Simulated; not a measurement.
# Pressure against volume in Zr2Pb2O3

The structure comes from a proposed guess, relaxed at this level; another structure or a mixture of phases may lie lower.

All numbers below come from an electronic-structure code, DFT PBE, scalar-relativistic, plane waves, PAW. Plane waves to 420 eV, a 12×12×2 mesh through Γ for the 7-atom cell and 0.10 eV Gaussian smearing; no spin polarisation.

```
Zr Pb O
1.0
     3.34432    0.00000    0.00000
    -1.67216    2.89626    0.00000
     0.00000    0.00000   14.50144
Zr Pb O
2 2 3
Direct
  0.66667 0.33333 0.90816
  0.33333 0.66667 0.09184
  0.33333 0.66667 0.40218
  0.66667 0.33333 0.59782
  0.33333 0.66667 0.84596
  0.66667 0.33333 0.15404
  0.00000 0.00000 0.00000
```

The cell was set to several volumes, with shape and atoms relaxed at each where symmetry leaves them free. Pressure is positive in compression, and energies count from the lowest row. No row has a gap on its mesh.

```csv
row,V (Å³/atom),P (GPa),ΔE (meV/atom)
1,17.658,3.65,19.0
2,18.260,?,?
3,18.862,1.02,3.0
4,19.464,0.40,0.6
5,20.066,0.01,0.0
6,20.668,-0.21,0.2
7,21.270,-0.26,0.8
8,22.073,-0.30,1.6
```

Question: Find B = −V·ΔP/ΔV from rows 4 and 6 and from rows 1 and 3, and from the two its slope B′ and its value B0 at zero pressure.

Answer: Rows 4 and 6 give −(19.464 + 20.668)/2 × (-0.21 − (0.40))/(20.668 − 19.464) = 10.2 GPa at a mean pressure of 0.10 GPa. Rows 1 and 3 give −(17.658 + 18.862)/2 × (1.02 − (3.65))/(18.862 − 17.658) = 39.9 GPa at a mean pressure of 2.33 GPa. So B′ = (39.9 − 10.2)/(2.33 − (0.10)) = 13.32 and B0 = 10.2 − 13.32 × (0.10) = 8.9 GPa. A third-order Birch–Murnaghan fit to all the energies gives B0 = 8.8 GPa and B′ = 25.1.

Question: Estimate the pressure and energy of row 2.

Answer: From row 5, V0 = 20.066 × (1 + (0.01)/8.9) = 20.089 Å³/atom. Murnaghan's form P = (B0/B′)·[(V0/V)^B′ − 1] gives (8.9/13.32) × [(20.089/18.260)^13.32 − 1] = 1.71 GPa; the computed pressure is 2.07 GPa, so the estimate is off by -0.36 GPa. The work of compression from row 3, with the mean of the two pressures, gives ΔE = 3.0 + (1.71 + 1.02)/2 × (18.862 − 18.260)/160.2 × 1000 = 8.1 meV/atom (1 eV/Å³ = 160.2 GPa); the computed value is 8.5 meV/atom.

No dispersion correction is applied, so the spacing and binding between layers, chains or molecules are poorly described. These runs have no spin–orbit coupling, which can matter for Pb. All volumes keep the k mesh of the relaxed cell. A later test with randomly moved atoms ended 12 meV/atom lower on a coarse mesh, in P1 at a loose tolerance, which is no clear verdict on its stability.

The compound is very soft near equilibrium but stiffens quickly, with the finite-difference bulk modulus rising from 10.2 to 39.9 GPa under modest compression. The structure suggests why: compact Zr–O slabs alternate with Pb double layers, and the nearest Pb–O contacts are far too long for ordinary bonds. Initial compression therefore probably closes these gaps, until Pauli repulsion and the stiffer Zr–O and Pb–Pb contacts take up more of the load. How much of the softness is intrinsic to such weak contacts, and how much comes from missing dispersion attraction, can't be separated here.

On expansion the tension grows only slowly, to -0.30 GPa, as expected for layers being pulled apart. The two values of B′, 13.32 and 25.1, suggest that the stiffening is steepest near equilibrium, so a constant B′ is a poor description and the Murnaghan estimate falls short at row 2. The bulk modulus thus mainly reflects the interlayer contacts, and says little about the stiffness of the oxide slabs themselves.

Wall time of the runs with 7 atoms in the input, where recorded: PBE cell relaxation (2 runs), 62 s to 2.1 min each; PBE fixed-volume relaxation (7 runs), 2.2 to 2.9 min each. They ran on one thread of Intel Xeon at 2.5 GHz (Skylake/Cascade Lake). Launch command: `dft run input.yaml --threads 1 --pin off --max-ram 2560MiB --backend cpu --events-out ev --progress --plain --runs-dir out`. Each time covers all that its run computed. The hosts were shared, so the times are rough. The program was a development build.
